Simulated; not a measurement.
Level of theory: DFT PBE, scalar-relativistic, plane waves, PAW. All cells share a 420 eV cutoff and Γ-centred k meshes spaced about 0.3 Å⁻¹ or finer (0.25 for metals, 2π included). No spin polarisation.

All energies are static (0 K, no zero-point motion).

Compare these two cells of NaB4, each relaxed at this level.

1.

```
CELL_PARAMETERS angstrom
3.06764 -3.41369 0.00000
3.06764 3.41369 0.00000
-3.06607 0.00000 4.98501
ATOMIC_POSITIONS crystal
Na 0.05428 0.89109 0.56900
Na 0.89109 0.05428 0.06900
B 0.71320 0.42836 0.77482
B 0.51763 0.33814 0.23546
B 0.44062 0.49537 0.49650
B 0.54427 0.12910 0.42477
B 0.49537 0.44062 0.99650
B 0.12910 0.54427 0.92477
B 0.33814 0.51763 0.73546
B 0.42836 0.71320 0.27482
```

2.

```
CELL_PARAMETERS angstrom
-1.53651 1.53651 4.06220
1.53651 -1.53651 4.06220
1.53651 1.53651 -4.06220
ATOMIC_POSITIONS crystal
Na 0.50000 0.50000 0.00000
B 0.11939 0.11939 0.00000
B 0.88061 0.88061 0.00000
B 0.25000 0.75000 0.50000
B 0.75000 0.25000 0.50000
```

Task: Which would you expect to be lower, and how large is the difference?

Result: Cell 1 is lower, by 155 meV/atom. Cell 1 has space group Cc (No. 9), 10.4 Å³/atom and no gap on its mesh; cell 2 has space group I4/mmm (No. 139), 7.7 Å³/atom and no gap. Counting B atoms around Na (those within 1.25 times the shortest such distance or 1.15 times the sum of covalent radii), cell 1 has Na 12 and cell 2 has Na 16. Cell 1 and cell 2 both hold B–B bonds in all directions. The lower one is the more open, so pressure narrows the difference. Even the lower one lies +0.18 eV/atom against the reference forms of the elements (uncorrected), so neither is stable at this level. In cell 1, around Na lie 12 B at 2.52–2.99 Å; B on its first site is surrounded by 5 B at 1.73–1.89 Å, 1 Na at 2.63 Å, 1 Na at 2.82 Å, 1 B at 2.82 Å and 1 B at 2.95 Å; around B on its second site lie 4 B at 1.60–1.77 Å, 1 Na at 2.52 Å, 1 B at 2.58 Å, 1 Na at 2.70 Å, 1 B at 2.82 Å, 1 Na at 2.85 Å and 1 B at 2.95 Å; 2 more sites not described. In cell 2, Na is surrounded by 8 B at 2.38 Å and 8 B at 2.55 Å; B on a site of symmetry 4mm is surrounded by 5 B at 1.87–1.94 Å and 4 Na at 2.38 Å; around B on a site of symmetry -4m2 lie 4 B at 1.87 Å, 4 B at 2.17 Å and 4 Na at 2.55 Å. Both come from trial cells of a structure search.

With atoms moved at random, cell 1 came back. Cell 2 had no clear such test and can be a saddle point.

Wall-clock times, where recorded: PBE cell relaxation (2 runs, 5 to 10 atoms), 38 s to 4.3 min each on one thread; PBE phonon run, 5.2 min on 3 threads. They ran on Arm Neoverse V1. Launch command of the longest: `dft run input.yaml --threads 3 --pin off --max-ram 7680MiB --backend cpu --events-out ev --progress --plain --runs-dir out`. The times give a sense of scale, and aren't a controlled comparison. The hosts were shared with other jobs. The program was a development build.
